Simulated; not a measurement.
Steps from a short run of molecular dynamics on a 1×1×1 supercell (4 atoms) of CdHgTe2 (ordering on zincblende), relaxed with r2SCAN; forces from r2SCAN in a plane-wave code, 4×4×4 mesh, Fermi-Dirac smearing of 0.020 eV, a Nosé-Hoover thermostat at fixed volume, set at 100 K. Computed, non-magnetic; the trajectory is short and the cell small, so nothing here is a converged average. The structure comes from a prototype and may be hypothetical.

Cell vectors in Å:
```
 2.3233  1.3414  7.5697
-2.3233  1.3414  7.5697
 0.0000 -2.6827  7.5697
```

Task: At 6 fs the positions in Å are
```
Cd   2.323   1.340   7.576
Hg  -0.004  -0.001  11.352
Te  -0.004  -0.004   8.506
Te   0.009   0.007  19.878
```
What are the forces, and how far does the free energy (smearing included) lie above that of step 0, with the atoms on their sites?

Result: 0.1 meV an atom; forces in eV/Å:
```
Cd  -0.015  -0.009   0.006
Hg   0.036   0.022  -0.016
Te   0.024   0.015   0.004
Te  -0.045  -0.028   0.006
```

Task: At 18 fs the positions in Å are
```
Cd   2.323   1.336   7.573
Hg  -0.010  -0.002  11.347
Te  -0.011  -0.011   8.508
Te   0.027   0.020  19.886
```
What are the forces, and how far does the free energy (smearing included) lie above that of step 0, with the atoms on their sites?

Result: 1.0 meV an atom; forces in eV/Å:
```
Cd  -0.043  -0.025   0.039
Hg   0.111   0.067   0.005
Te   0.070   0.043   0.003
Te  -0.137  -0.085  -0.047
```

Task: At 21 fs the positions in Å are
```
Cd   2.323   1.335   7.573
Hg  -0.012  -0.003  11.346
Te  -0.013  -0.013   8.508
Te   0.032   0.023  19.888
```
What are the forces, and how far does the free energy (smearing included) lie above that of step 0, with the atoms on their sites?

Result: 1.3 meV an atom; forces in eV/Å:
```
Cd  -0.050  -0.029   0.047
Hg   0.129   0.078   0.009
Te   0.080   0.050   0.003
Te  -0.160  -0.099  -0.059
```

Task: At 24 fs the positions in Å are
```
Cd   2.323   1.334   7.572
Hg  -0.014  -0.003  11.345
Te  -0.014  -0.015   8.508
Te   0.036   0.026  19.890
```
What are the forces, and how far does the free energy (smearing included) lie above that of step 0, with the atoms on their sites?

Result: 1.8 meV an atom; forces in eV/Å:
```
Cd  -0.056  -0.033   0.055
Hg   0.148   0.090   0.014
Te   0.090   0.056   0.002
Te  -0.183  -0.113  -0.071
```

Task: At 33 fs the positions in Å are
```
Cd   2.323   1.331   7.571
Hg  -0.018  -0.003  11.341
Te  -0.019  -0.020   8.509
Te   0.048   0.034  19.896
```
What are the forces, and how far does the free energy (smearing included) lie above that of step 0, with the atoms on their sites?

Result: 3.2 meV an atom; forces in eV/Å:
```
Cd  -0.070  -0.041   0.076
Hg   0.203   0.122   0.026
Te   0.116   0.072   0.000
Te  -0.249  -0.153  -0.102
```

Task: At 36 fs the positions in Å are
```
Cd   2.322   1.330   7.570
Hg  -0.019  -0.003  11.340
Te  -0.020  -0.022   8.510
Te   0.051   0.037  19.898
```
What are the forces, and how far does the free energy (smearing included) lie above that of step 0, with the atoms on their sites?

Result: 3.7 meV an atom; forces in eV/Å:
```
Cd  -0.074  -0.044   0.082
Hg   0.220   0.132   0.030
Te   0.124   0.077  -0.001
Te  -0.269  -0.166  -0.111
```

Run time: the r2SCAN dynamics run behind this (4 atoms in its input) needed 2.9 min of wall time on 4 threads of Arm Neoverse V1, with a peak memory of 0.93 GiB. Command: `dft run input.yaml --threads 4 --pin off --max-ram 3686MiB --backend cpu --events-out ev --progress --plain --runs-dir out`. The host was shared, so the time is rough. The program was a development build.
